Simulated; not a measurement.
Level of theory: DFT PBE, scalar-relativistic, plane waves, PAW. All cells share a 420 eV cutoff and Γ-centred k meshes spaced at most about 0.3 Å⁻¹ (about 0.25 or finer for metals, 2π included). Spin is collinear in cells that carry moments; the others ran without spin or lost their moments.

Each guess is relaxed in cell and atoms at zero pressure, on a coarse mesh first where it starts far from rest and then on a converged one. The steps can't lower the symmetry of the start, but it can rise. Energies are static (0 K, no zero-point motion).

Two unrelaxed guesses for ZnPdC4N4:

Guess 1.

```cif
data_structure
_symmetry_space_group_name_H-M 'P-43m'
_symmetry_Int_Tables_number 215
_cell_length_a 5.9086
_cell_length_b 5.9086
_cell_length_c 5.9086
_cell_angle_alpha 90.000
_cell_angle_beta 90.000
_cell_angle_gamma 90.000
_cell_volume 206.28
loop_
_atom_site_label
_atom_site_type_symbol
_atom_site_symmetry_multiplicity
_atom_site_Wyckoff_symbol
_atom_site_fract_x
_atom_site_fract_y
_atom_site_fract_z
_atom_site_occupancy
Zn1 Zn 1 a 0.00000 0.00000 0.00000 1
Pd1 Pd 1 b 0.50000 0.50000 0.50000 1
C1 C 4 e 0.18732 0.18732 0.18732 1
N1 N 4 e 0.30164 0.30164 0.30164 1
```

Guess 2.

```cif
data_structure
_symmetry_space_group_name_H-M 'P4/mmm'
_symmetry_Int_Tables_number 123
_cell_length_a 7.2344
_cell_length_b 7.2344
_cell_length_c 3.6896
_cell_angle_alpha 90.000
_cell_angle_beta 90.000
_cell_angle_gamma 90.000
_cell_volume 193.10
loop_
_atom_site_label
_atom_site_type_symbol
_atom_site_symmetry_multiplicity
_atom_site_Wyckoff_symbol
_atom_site_fract_x
_atom_site_fract_y
_atom_site_fract_z
_atom_site_occupancy
Zn1 Zn 1 c 0.50000 0.50000 0.00000 1
Pd1 Pd 1 a 0.00000 0.00000 0.00000 1
C1 C 4 j 0.18942 0.81058 0.00000 1
N1 N 4 j 0.30378 0.69622 0.00000 1
```

**Question.** Where do they end, and which end is lower?

**Answer.** Guess 2 ends lower, by 0.33 eV/atom. Guess 1: P-43m at 20.6 Å³/atom → P-43m at 22.5 Å³/atom; Guess 2: P4/mmm at 19.3 Å³/atom → P4/mmm at 25.5 Å³/atom. The shortest distance is 1.17 Å (C–N) in the end of guess 1 and 1.16 Å (C–N) in the end of guess 2. End of guess 1. Conventional cell: a = 6.079 Å. Around Zn lie 4 C at 2.01 Å; around Pd lie 4 N at 2.09 Å; C has 1 N at 1.17 Å and 1 Zn at 2.01 Å; N is surrounded by 1 C at 1.17 Å and 1 Pd at 2.09 Å. End of guess 2. Conventional cell: a = 7.319 Å, c = 4.767 Å. Zn is surrounded by 4 N at 2.03 Å; Pd is surrounded by 4 C at 1.98 Å; C is surrounded by 1 N at 1.16 Å and 1 Pd at 1.98 Å; N has 1 C at 1.16 Å and 1 Zn at 2.03 Å.

Ends held by symmetry can be saddle points. Even the lowest of the cells shown lies +0.31 eV/atom against the elements. No dispersion correction is applied, so the spacing and binding between layers, chains or molecules are poorly described (P4/mmm), and this can change margins and order among such cells. The magnetic state reached may not be the lowest. Some types were kept out of the candidates beforehand, so the set may lack a known form.
